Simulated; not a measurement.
## A trial form of Ga3P

All numbers below come from an electronic-structure code, DFT PBE, scalar-relativistic, plane waves, PAW. Cutoff 420 eV, Gaussian smearing, Γ-centred meshes. Cell and atoms relax first on a coarse mesh, the cell is then made exact in the group found at 0.06 to 0.08 Å, and last on a converged mesh; the steps can't lower the symmetry of their start. No spin polarisation.

Recipe of this trial structure of Ga3P: random cell by space group and Wyckoff sites (P6_3/mmc, No. 194). Its size is a rough estimate.

```cif
data_structure
_symmetry_space_group_name_H-M 'P 1'
_symmetry_Int_Tables_number 1
_cell_length_a 4.5050
_cell_length_b 4.5050
_cell_length_c 8.8853
_cell_angle_alpha 90.000
_cell_angle_beta 90.000
_cell_angle_gamma 120.000
_cell_volume 156.17
loop_
_atom_site_label
_atom_site_type_symbol
_atom_site_fract_x
_atom_site_fract_y
_atom_site_fract_z
_atom_site_occupancy
Ga1 Ga 0.00000 0.00000 0.25000 1
Ga2 Ga 0.00000 0.00000 0.75000 1
Ga3 Ga 0.33333 0.66667 0.90579 1
Ga4 Ga 0.66667 0.33333 0.40579 1
Ga5 Ga 0.66667 0.33333 0.09421 1
Ga6 Ga 0.33333 0.66667 0.59421 1
P1 P 0.00000 0.00000 0.00000 1
P2 P 0.00000 0.00000 0.50000 1
```

Formation energies are uncorrected and refer to the elements' standard structures at the same level. The references include black phosphorus.

Problem. Where does the relaxation end?

Solution. The symmetry stays P6_3/mmc (No. 194). The volume per atom grows by 1.5 %, from 19.5 to 19.8 Å³. The shortest distance goes from 2.22 Å (Ga–P) to 2.55 Å (Ga–P). The ratio c/a of the conventional cell changes by a factor of 1.88. Conventional cell: a = 3.665 Å, c = 13.626 Å. Ga on a site of symmetry -6m2 is surrounded by 6 Ga at 2.90 Å, 2 P at 3.41 Å and 6 Ga at 3.67 Å; around Ga on a site of symmetry 3m lie 3 P at 2.55 Å and 3 Ga at 2.90 Å; P has 6 Ga at 2.55 Å and 2 Ga at 3.41 Å.

```cif
data_structure
_symmetry_space_group_name_H-M 'P 1'
_symmetry_Int_Tables_number 1
_cell_length_a 3.6655
_cell_length_b 3.6655
_cell_length_c 13.6258
_cell_angle_alpha 90.000
_cell_angle_beta 90.000
_cell_angle_gamma 120.000
_cell_volume 158.54
loop_
_atom_site_label
_atom_site_type_symbol
_atom_site_fract_x
_atom_site_fract_y
_atom_site_fract_z
_atom_site_occupancy
Ga1 Ga 0.00000 0.00000 0.25000 1
Ga2 Ga 0.00000 0.00000 0.75000 1
Ga3 Ga 0.33333 0.66667 0.89595 1
Ga4 Ga 0.66667 0.33333 0.39595 1
Ga5 Ga 0.66667 0.33333 0.10405 1
Ga6 Ga 0.33333 0.66667 0.60405 1
P1 P 0.00000 0.00000 0.00000 1
P2 P 0.00000 0.00000 0.50000 1
```

Problem. How does it come out in energy, and is it a metal?

Solution. The energy over the elements is 0.00 eV/atom and the gap on the 12×12×4 mesh of the 8-atom cell is 0 eV (a metal).

The formation energy is too near zero to say whether this cell lies below the elements.

The last run used Gaussian smearing of 0.10 eV. For metals, differences of a few meV/atom aren't resolved. The reference form of P is held partly by dispersion forces, which this level lacks. A structure relaxed within its symmetry needn't be a true minimum. Another cell of the same search, in P-4m2, lies 118 meV/atom lower, so this cell isn't the stable form at this level.

Run times: 3 of the runs behind this (PBE cell relaxation; inputs of 4 to 8 atoms) needed 37 s to 2.4 min of wall time each, on one thread of Intel Xeon 6975P-C (Granite Rapids). Launch command: `dft run input.yaml --threads 1 --pin off --max-ram 2560MiB --backend cpu --events-out ev --progress --plain --runs-dir out`. The hosts were shared with other jobs. The program was a development build.
